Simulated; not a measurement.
## LuSi (CsCl-type structure)

Level of theory: DFT, r²SCAN, scalar-relativistic, no spin polarisation; plane waves to 500 eV with PAW datasets, 10×10×10 k-mesh, Gaussian smearing of 0.05 eV. The datasets are the program's generated set soft_2.

```
Lu Si
1.0
     3.43956    0.00000    0.00000
     0.00000    3.43956    0.00000
     0.00000    0.00000    3.43956
Lu Si
1 1
Direct
  0.00000 0.00000 0.00000
  0.50000 0.50000 0.50000
```

The structure was built from a prototype; whether the compound forms in it isn't claimed.

Path: Γ–X–M–Γ–R–X | R–M, with Γ = (0.000, 0.000, 0.000), X = (0.000, 0.500, 0.000), M = (0.500, 0.500, 0.000), R = (0.500, 0.500, 0.500) in reciprocal vectors of the calculation's cell.

Q: Is it a metal or an insulator, and if it has a gap, where are the band edges on this path?

A: A metal: bands cross the Fermi level.

Bands as a text map, energy in eV from the Fermi level (dashes), each leg drawn with the same width:
```
  5.57 |   *  *** **    *      **          *         
  5.14 |  * *****   ****    * **         * *       **
  4.71 |****        *   ** ****           *          
  4.29 |     *   *     * ***                         
  3.86 |          *  *    *             *            
  3.43 |              *   *      *  **      ***     *
  3.00 |    *      *     *         * *** *     **  * 
  2.57 |            ** **  *      ** **       *  **  
  2.14 |   *         **        * *                 **
  1.71 |***            *    *** * *   ***         *  
  1.29 | **         *   *   *          **      *     
  0.86 |   *       *     ****            *           
  0.43 |    * ******    *  *  *           **    **   
  0.00 |----******----------------------****---------
 -0.43 |   *    *   *                  *  *      *   
 -0.86 |***      *   * *    ** *                *    
 -1.29 | *            *     * *          *        ***
 -1.71 |  *       *        *   ****   *              
 -2.14 |           *      *     *       *      *     
 -2.57 |            *    **                          
 -3.00 |   *         ****        * * * *      *    **
 -3.43 |             * * *        *              **  
 -3.86 |    *           *          *  *      * **    
 -4.29 |            *               ** *    ***      
 -4.71 |     *     *                *   *   **       
 -5.14 |*********************************************
 -5.57 |     *    *                      *           
 -6.00 |      ****                  *     ****       
        Γ      X      M      Γ      R      XR       M
```

The calculation's cell holds 29 valence electrons, an odd number. Without magnetic order each band takes two, so one stays part-filled and the crystal must be a metal. (Only strong correlation, outside this picture, could make a Mott insulator of it.)

Spin–orbit coupling, which matters for such heavy elements, is left out. Spin polarisation wasn't tried.

Cost: the r2SCAN single point behind this (2 atoms in its input) took 16 s on 2 threads of Arm Neoverse V2, with a peak memory of 0.45 GiB. Command: `dft run input.yaml --threads 2 --pin off --max-ram 2662MiB --backend cpu --events-out ev --progress --plain --runs-dir out`. The host was shared with other jobs. The program was a development build.
